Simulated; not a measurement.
From formation energies to a reaction energy: Al4Ni3Pd

All numbers below come from DFT PBE, scalar-relativistic, plane waves, PAW. Settings: cutoff 420 eV, Γ-centred meshes spaced at most about 0.3 Å⁻¹, and about 0.25 Å⁻¹ or finer for metals (2π included), Gaussian smearing. No spin polarisation.

Energies over the elements count from the elements' standard structures at the same level, with no fitted energy shifts.

These are static total energies at zero pressure.

A trial structure of Al4Ni3Pd (reached from: Ni/Pd ordered on a cell of AlNi; relaxed: space group Im-3m (No. 229), a = 5.894 Å) has a formation energy of -0.673 eV/atom. At its composition the lowest mixture among the elements and 15 reference phases computed alike (others may be missing) consists of these:

| phase | source | ΔE_f (eV/atom) |
| --- | --- | --- |
| AlNi (P4/mmm) | Materials Project | -0.653 |
| AlPd (P2_13) | Materials Project | -0.901 |

Task: Write the balanced decomposition and find its energy per atom, per formula unit and per mole of formula units.

Result: Balancing Al, Ni and Pd gives Al4Ni3Pd → 3 AlNi + AlPd. The left side holds 8 atoms, and the products take 6/8 (AlNi) and 2/8 (AlPd) of them. The mixture therefore lies at 6/8 × (-0.653) + 2/8 × (-0.901) = -0.715 eV/atom. The reaction energy is -0.715 − (-0.673) = -0.042 eV/atom. Times 8 atoms that is -0.336 eV per Al4Ni3Pd, and times 96.485 it is -32 kJ per mole of Al4Ni3Pd. Decomposition is downhill, so the trial structure is unstable against this mixture.
